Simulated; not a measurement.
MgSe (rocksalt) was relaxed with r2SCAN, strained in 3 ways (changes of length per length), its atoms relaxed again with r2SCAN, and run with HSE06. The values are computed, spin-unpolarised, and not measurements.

Uniaxial -3.67 % along x, other directions held. Input:
```yaml
crystal:
  lattice:
    - [0.0, 2.7362693762, 2.7362693762]
    - [2.6358482901, 0.0, 2.7362693762]
    - [2.6358482901, 2.7362693762, 0.0]
  atoms:
    - { symbol: Mg, position: [0.0, 0.0, 0.0] }
    - { symbol: Se, position: [0.5, 0.5, 0.5] }
kpoints:
  mp_grid: { grid: [6, 6, 6] }
  band_path:
    path:
      - [0.0, 0.0, 0.0]
      - [0.5, 0.0, 0.5]
      - [0.625, 0.25, 0.625]
      - [0.375, 0.375, 0.75]
      - [0.5, 0.5, 0.5]
      - [0.5, 0.25, 0.75]
      - [0.0, 0.5, 0.5]
    npoints: 1
hamiltonian:
  xc: hse06
scf:
  occupations: { method: fixed }
  n_extra_bands: 4
output:
  forces: true
  stress: true
  eigenvalues: true
```

Main results, then levels in eV from the Fermi energy at the points of the path (names of the unstrained zone, bands numbered from 0):
```
Crystal: 2 atoms, lattice volume = 39.470 Å³
Basis set: ecut = 420 eV, 757 PW (Γ)
Symmetry: 16 space group operations
Space group: I4/mmm (ITA 139)
k-points: 30 of 216
Free energy (F): -7397.342207 eV
Fermi energy:    7.592711 eV
--- Stress (GPa, compression-positive) ---
        5.391974       0.000000       0.000000
        0.000000       1.224891       0.000000
        0.000000       0.000000       1.224891
  P = ⅓ Tr σ = 2.6139 GPa (26.139 kbar)
```
```tsv
point	band_10	band_11	band_12	band_13	band_14	band_15
Γ	-0.220	0.000	0.000	3.735	8.237	8.237
X	-4.904	-2.211	-1.836	2.736	4.693	13.220
U	-4.335	-3.809	-1.628	4.008	7.341	10.187
K	-4.335	-3.809	-1.628	4.008	7.341	10.187
L	-5.623	-0.810	-0.685	4.684	6.886	7.348
W	-3.744	-3.744	-3.063	5.841	8.460	8.842
(0,1/2,1/2)	-4.858	-2.215	-2.215	2.544	4.537	13.564
```

The HSE06 gap is indirect, 2.54 eV (Γ to X), below the direct gap of 3.74 eV at Γ. The mean pressure at these positions is +2.6 GPa, compression counted positive. The stress of a hybrid is loosely converged here.

Uniaxial +3.05 % along z, other directions held. These blocks change:
```yaml
crystal:
  lattice:
    - [0.0, 2.7362693762, 2.8197255922]
    - [2.7362693762, 0.0, 2.8197255922]
    - [2.7362693762, 2.7362693762, 0.0]
  atoms:
    - { symbol: Mg, position: [0.0, 0.0, 0.0] }
    - { symbol: Se, position: [0.5, 0.5, 0.5] }
```

```
Crystal: 2 atoms, lattice volume = 42.224 Å³
Basis set: ecut = 420 eV, 853 PW (Γ)
Symmetry: 16 space group operations
Space group: I4/mmm (ITA 139)
k-points: 30 of 216
Free energy (F): -7397.349778 eV
Fermi energy:    6.760875 eV
--- Stress (GPa, compression-positive) ---
       -1.277352       0.000000       0.000000
        0.000000      -1.277352       0.000000
        0.000000       0.000000      -3.351459
  P = ⅓ Tr σ = -1.9687 GPa (-19.687 kbar)
```
```tsv
point	band_10	band_11	band_12	band_13	band_14	band_15
Γ	-0.155	-0.155	0.000	3.212	8.143	8.430
X	-4.520	-2.133	-1.841	2.456	4.760	12.636
U	-4.006	-3.513	-1.611	3.729	7.037	9.831
K	-3.997	-3.553	-1.486	3.917	7.258	9.893
L	-5.254	-0.742	-0.644	4.563	6.830	7.122
W	-3.494	-3.485	-2.757	5.363	7.969	8.457
(0,1/2,1/2)	-4.520	-2.133	-1.841	2.456	4.760	12.636
```

With HSE06 the valence top lies at Γ and the conduction bottom at X, 2.46 eV higher; the smallest vertical gap, at Γ, is 3.21 eV. With the atoms held, the mean pressure is -2.0 GPa (compression positive). The stress of a hybrid is loosely converged here.

Uniaxial -2.13 % along [111], other directions held. These blocks change:
```yaml
crystal:
  lattice:
    - [-0.0388550251, 2.697414351, 2.697414351]
    - [2.697414351, -0.0388550251, 2.697414351]
    - [2.697414351, 2.697414351, -0.0388550251]
  atoms:
    - { symbol: Mg, position: [0.0, 0.0, 0.0] }
    - { symbol: Se, position: [0.5, 0.5, 0.5] }
```

```
Crystal: 2 atoms, lattice volume = 40.101 Å³
Basis set: ecut = 420 eV, 773 PW (Γ)
Symmetry: 12 space group operations
Space group: R-3m (ITA 166)
k-points: 32 of 216
Free energy (F): -7397.358282 eV
Fermi energy:    7.457707 eV
--- Stress (GPa, compression-positive) ---
        1.235940       0.664410       0.664410
        0.664410       1.235940       0.664410
        0.664410       0.664410       1.235940
  P = ⅓ Tr σ = 1.2359 GPa (12.359 kbar)
```
```tsv
point	band_10	band_11	band_12	band_13	band_14	band_15
Γ	-0.212	-0.212	0.000	3.533	8.159	8.159
X	-4.865	-2.214	-2.018	2.549	4.617	13.021
U	-4.308	-3.741	-1.814	3.737	7.283	10.014
K	-4.308	-3.741	-1.814	3.737	7.283	10.014
L	-5.527	-0.899	-0.899	4.459	6.830	6.830
W	-3.822	-3.788	-2.880	5.432	7.957	8.518
(0,1/2,1/2)	-4.865	-2.214	-2.018	2.549	4.617	13.021
```

HSE06 gives an indirect gap of 2.55 eV, from Γ to X; the least direct gap is 3.53 eV at Γ. The mean pressure at these positions is +1.2 GPa, compression counted positive. (The program warns that its thresholds are loose for a hybrid's stress.)

Spin-orbit coupling is left out.

The meshes of the hybrids are coarse, so their gaps aren't converged to the digits shown.

Timing: 3 timed runs behind this (HSE06 single point; inputs of 2 atoms) took 45 to 60 s of wall time each, on 4 threads of Arm Neoverse N1. Launch command: `dft run input.yaml --threads 4 --pin off --max-ram 3686MiB --backend cpu --events-out ev --progress --plain --runs-dir out`. The hosts were shared, and the program was a development build.
